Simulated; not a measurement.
Recipe of this trial structure of ScS: random cell by space group and Wyckoff sites (Cmmm, No. 65). Its size is a rough estimate.

```yaml
crystal:
  lattice:
    - [2.18399, -2.71013, 0.00000]
    - [2.18399, 2.71013, 0.00000]
    - [0.00000, 0.00000, 4.35967]
  atoms:
    - { symbol: Sc, position: [0.50000, 0.50000, 0.00000] }
    - { symbol: S, position: [0.00000, 0.00000, 0.50000] }
```

The calculation used DFT PBE, scalar-relativistic, plane waves, PAW. Cutoff 420 eV, Gaussian smearing, Γ-centred meshes. Cell and atoms relax first on a coarse mesh and then on a finer one. In between, the cell is made exact in the group found at 0.06 Å. In metals the finer mesh still leaves noise of several meV/atom or more. The steps can't lower the symmetry of their start. Collinear spin is switched on along the way, since trial moments persisted in a coarse test.

A guess keeps its type if space group and coordination stay and the shape of the cell changes little (axis ratios within about 15 %, angles within 6°); the volume may change.

Q: Does this structure survive the relaxation?

A: It doesn't keep its type. The symmetry goes from Cmmm (No. 65) to Pm-3m (No. 221). The end has the caesium chloride type. The volume per atom shrinks by 34.3 %, from 25.8 to 17.0 Å³. The shortest distance goes from 3.09 Å (Sc–S) to 2.80 Å (Sc–S). Counting neighbours within 15 % of an atom's shortest distance, the start has S 12, Sc 12 and the end S 8, Sc 8. In detail, at the end Sc is surrounded by 8 S at 2.80 Å and 6 Sc at 3.24 Å; around S lie 8 Sc at 2.80 Å and 6 S at 3.24 Å.

```
CELL_PARAMETERS angstrom
3.23653 0.00000 0.00000
0.00000 3.23653 0.00000
0.00000 0.00000 3.23653
ATOMIC_POSITIONS crystal
Sc 0.50000 0.50000 0.50000
S 0.00000 0.00000 0.00000
```

The zero of energy is the elements' standard structures at the same level; no fitted shifts are applied.

Q: At what energy does it end?

A: −1.50 eV/atom.

The last run used collinear spin, an 18×18×18 mesh for its 2-atom cell and Gaussian smearing of 0.10 eV. The reference form of S is held partly by dispersion forces, which this level lacks. The magnetic state reached may not be the lowest. Symmetry constrained the relaxation, so the result can be a saddle point. Another cell of ScS relaxed alike but without spin, in F-43m, lies 47 meV/atom lower, so this cell isn't the stable form at this level.

Wall time of the runs with 2 atoms in the input, where recorded: PBE single point (2 runs), 1.5 to 2.8 s each; PBE cell relaxation (4 runs), 1.8 to 55 s each. They ran on one thread of Arm Neoverse V1. Launch command: `dft run input.yaml --threads 1 --pin off --max-ram 2560MiB --backend cpu --events-out ev --progress --plain --runs-dir out`. Each time covers all that its run computed. The hosts were shared with other jobs. The program was a development build.
